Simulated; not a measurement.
## VF$_{2}$: settings compared

Launch command:

```bash
dft run input.yaml --threads 1 --pin off --max-ram 2560MiB --backend cpu --events-out ev --progress --plain --runs-dir out
```

The input file (plane waves):

```yaml
crystal:
  lattice:
    - [4.99434803, 0.0, 0.0]
    - [0.0, 4.99434803, 0.0]
    - [0.0, 0.0, 3.28304305]
  atoms:
    - { symbol: V, position: [0.0, 0.0, 0.0], spin: 2.3 }
    - { symbol: V, position: [0.5, 0.5, 0.5], spin: 2.3 }
    - { symbol: F, position: [0.304, 0.304, 0.0] }
    - { symbol: F, position: [0.696, 0.696, 0.0] }
    - { symbol: F, position: [0.804, 0.196, 0.5] }
    - { symbol: F, position: [0.196, 0.804, 0.5] }
kpoints:
  mp_grid: { grid: [4, 4, 6], shift: [0, 0, 0] }
magnetization:
  spin_polarized: true
scf:
  occupations: { method: fermi_dirac }
hamiltonian:
  pseudopotentials: { kind: paw }
  xc: r2scan
basis:
  ecutwfc: 500
output:
  forces: true
  stress: true
  eigenvalues: true
```

Origin of the cell: a known structure type with other elements, at an estimated volume, so it need not be a known compound.

The smearing width isn't typed, so it takes its default of 0.1 eV.

Output of this run (shortened):

```
Pseudopotentials: kind: paw
Pseudopotential: V, paw, valence charge 13, recommended cutoff 500 eV (meta_gga), V.paw
Pseudopotential: F, paw, valence charge 7, recommended cutoff 500 eV (meta_gga), F.paw
Functional definition: r2SCAN
  exchange = r2scan_x(k0 = k0, k1 = k1, a1 = a1)
  correlation = r2scan_c
Crystal: 6 atoms, lattice volume = 81.891 Å³
Basis set: ecut = 500 eV, 2063 PW (Γ), exchange–correlation on 160×160×96 points (64 copies of the dense FFT grid, shifted against one another)
Bands: 36, of which v1, the nominal top of the filled ones, is band 27 counted from 1 (26 counted from 0)
Symmetry: 16 space group operations
Space group: P42/mnm (ITA 136), of the structure as read, at distance tolerance 4.3e-5 Å
[… 9 lines left out …]
Initial density: superposition of atomic densities (chi_scale 0.1, normalization cell, long waves kept (reshape's long-wave potential 0.01 eV rms))
Starting moments: Σ|m| = 4.6 μB on 2 of 6 sites
Functional: x = r2scan, c = r2scan; τ floored in thin density (d = 2e-4 eV/Å³)
SCF iter   1: F=—  HF=-9082.725005 eV  Δρ=1.53e-1  dr2=3.45e1  dr2_τ=2.64e-1  dr2_m=2.47e0  M=6.000 μB ∫|m|=6.151 μB
SCF iter   2: F=—  HF=-9080.008557 eV  Δρ=5.29e-2  dr2=9.29e0  dr2_τ=8.54e-2  dr2_m=5.99e-2  M=6.000 μB ∫|m|=6.055 μB  κ⁻¹=1.0e0(r=1)
SCF iter   3: F=—  HF=-9079.460087 eV  Δρ=2.56e-2  dr2=1.98e0  dr2_τ=1.45e-2  dr2_m=1.65e-2  M=6.000 μB ∫|m|=6.034 μB  κ⁻¹=6.4e-2(r=2)
SCF iter   4: F=—  HF=-9079.507900 eV  Δρ=1.41e-2  dr2=5.01e-1  dr2_τ=7.41e-3  dr2_m=9.57e-4  M=6.000 μB ∫|m|=6.038 μB  defer=35  κ⁻¹=8.9e-3(r=3)
SCF iter   5: F=—  HF=-9079.516728 eV  Δρ=6.45e-3  dr2=8.96e-2  dr2_τ=2.24e-3  dr2_m=8.15e-4  M=6.000 μB ∫|m|=6.047 μB  defer=35  κ⁻¹=9.7e-4(r=4)
[… 5 lines left out …]
SCF iter  11: F=—  HF=-9079.567843 eV  Δρ=6.36e-5  dr2=4.06e-6  dr2_τ=2.45e-7  dr2_m=1.88e-7  M=6.000 μB ∫|m|=6.042 μB  defer=35  κ⁻¹=1.4e-4(r=5)
SCF iter  12: F=—  HF=-9079.567860 eV  Δρ=4.09e-5  dr2=2.07e-6  dr2_τ=1.02e-7  dr2_m=1.08e-8  M=6.000 μB ∫|m|=6.042 μB  defer=35  κ⁻¹=4.8e-5(r=6)
SCF iter  13: F=—  HF=-9079.567869 eV  Δρ=1.18e-5  dr2=4.44e-7  dr2_τ=5.49e-9  dr2_m=6.35e-9  M=6.000 μB ∫|m|=6.042 μB  defer=35  κ⁻¹=7.9e-6(r=7)
SCF iter  14: F=—  HF=-9079.567869 eV  Δρ=6.77e-6  dr2=1.59e-7  dr2_τ=1.61e-9  dr2_m=6.48e-10  M=6.000 μB ∫|m|=6.042 μB  defer=35  κ⁻¹=2.7e-6(r=8)
SCF iter  15: F=-9079.567870 eV  HF=-9079.567870 eV  Δρ=2.34e-6  dr2=8.85e-9  dr2_τ=3.99e-10  dr2_m=7.81e-10  M=6.000 μB ∫|m|=6.042 μB
SCF 1 converged in 15 iterations: F = -9079.567870 eV  dr2 = 8.85e-9
this state was not tested for a lower state beside it, because the mixer in use, unlike msr1, does not test its closes by its own steps (another_mixer; see scf.mixing.algorithm and scf.lower_state_search)
SCF converged after 15 iterations
Magnetization: 6.0000 μB (30.0000 up, 24.0000 down)
Absolute magnetization: 6.0348 μB (∫|ρ↑−ρ↓|, with the PAW one-centre terms)
Spin contamination: 0.0070 ħ² per cell (⟨S²⟩ above its minimum at these occupations)
Per-site moments (μB) at R_I (Å): [(2.347334, 0.885710), (2.347334, 0.885710), (0.026529, 0.885710), (0.026529, 0.885710), (0.026529, 0.885710), (0.026529, 0.885710)]
Free energy (F): -9079.567870 eV
Harris-Foulkes:  -9079.567870 eV  (|F-HF|=5.27e-9)
Internal energy: -9079.567819 eV  (E = F + TS)
E sigma→0 (E₀):  -9079.567845 eV
Entropy (-TS):   -0.000050 eV (-0.008 meV/atom)
Fermi energy:    8.278080 eV
--- Per-component energies (eV) ---
  E_band       = -706.660282
  E_kinetic    = 1495.736372
  E_local      = -5144.563617  (includes V_loc(G=0)·N_el)
  E_nonlocal   = 218.756186
  E_hartree    = 2096.511898
  E_xc         = -564.642211
  E_vxc        = -825.011818  (∫ρ·V_xc dr)
  E_paw        = -3067.138692  (= ΣΔE_a)
  E_vpaw       = -703.492429  (= ΣTr[D̂ρ^β])
  E_aug_tail   = 0.004720  (compensation charges beyond the density's cutoff)
  E_vtau       = 58.884621  (kinetic-family band-sum trace: ∫τ·v_τ [+ j·A + Jᵃ·Aᵃ] dr)
  E_ewald      = -4113.575348
  E_core_change = -0.657128  (= ΣΔE_core)
[… 5 lines left out …]
  atom   2  V      0.000000     0.000000     0.000000
  atom   3  F      0.100176     0.100176     0.000000
  atom   4  F     -0.100176    -0.100176     0.000000
  atom   5  F      0.100176    -0.100176     0.000000
  atom   6  F     -0.100176     0.100176     0.000000
  max |Σ_I F_I| component: 4.16e-17 eV/Å
--- Stress (GPa, compression-positive) ---
       -8.625931       0.000000       0.000000
        0.000000      -8.625931       0.000000
        0.000000       0.000000      -8.041201
  P = ⅓ Tr σ = -8.4310 GPa (-84.310 kbar)
```

The same input was run again with these changes:

1. `hamiltonian.xc` r2scan → lda
2. `scf.mixing.preconditioner` default → ldos
3. `basis.xc_grid` default → 3

```csv
run,end,SCF iterations,P (GPa),max force component (eV/Å),moment (μB),ΔE(σ→0) (meV/atom)
base,converged,15,-8.43,0.100,6.00,0
1,converged,11,-14.80,0.162,6.00,–
2,converged,12,-8.43,0.100,6.00,0.00
3,converged,15,-8.43,0.100,6.00,-0.01
```

Energies are compared only where functional, datasets, charge and starting cell are the same.

Caveats of the base run: one start, so the magnetic state may not be the lowest.

Run 1: the k mesh is coarse if the cell is a metal.

Time of the base run: 12 s on 1 thread of AMD EPYC 9R45 96-Core Processor (Zen 5), with other jobs on the host, peak memory 0.67 GiB, from the program's own first density.
